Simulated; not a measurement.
The system is NiSe2.

```
CELL_PARAMETERS angstrom
0.00000 2.94802 2.94802
2.94802 0.00000 2.94802
2.94802 2.94802 0.00000
ATOMIC_POSITIONS crystal
Ni 0.00000 0.00000 0.00000
Se 0.25000 0.25000 0.25000
Se 0.75000 0.75000 0.75000
```

The cell comes from a database or a generator and needn't be the stable form of this composition.

Base run:

| Property | Result |
| --- | --- |
| Program | unnamed code |
| Functional | PBE |
| Potentials or basis | built-in PAW |
| Cutoff | 420 eV (not typed: the program's choice for these potentials) |
| k mesh | 6 × 6 × 6 |
| Occupations | gaussian, width 0.05 eV |
| Spin | collinear spin, random start |
| Starting moments | [0.77, 0.0, 0.0] μB |
| Hubbard terms | Ni d U = 3 eV |

Its results: band gap on the k mesh none (metal or under the smearing width); pressure 7.9 GPa.

The run is repeated on the same cell with these changes: spin from collinear spin, random start to no spin polarisation; hubbard terms from Ni d U = 3 eV to Ni d U = 8 eV. What comes out?

Band gap on the k mesh none (metal or under the smearing width); pressure 6.8 GPa.

Several settings changed at once, so the effect can't be laid on one alone.

Caveats: the magnetic or orbital state may not be the lowest (some runs); a cell with one magnetic atom can't hold antiferromagnetic order, which such compounds often take (some runs); U without spin polarisation on a metal has little footing (some runs).

Timing: of two timed runs behind this (PBE+U single point; inputs of 3 atoms), the shorter took 2 s of wall time and the longer 4.1 s, on 2 threads of Arm Neoverse V1. Launch command: `dft run input.yaml --threads 2 --pin off --max-ram 5632MiB --backend cpu --events-out ev --progress --plain --runs-dir out`. The hosts were shared, so the times are rough. The program was a development build.
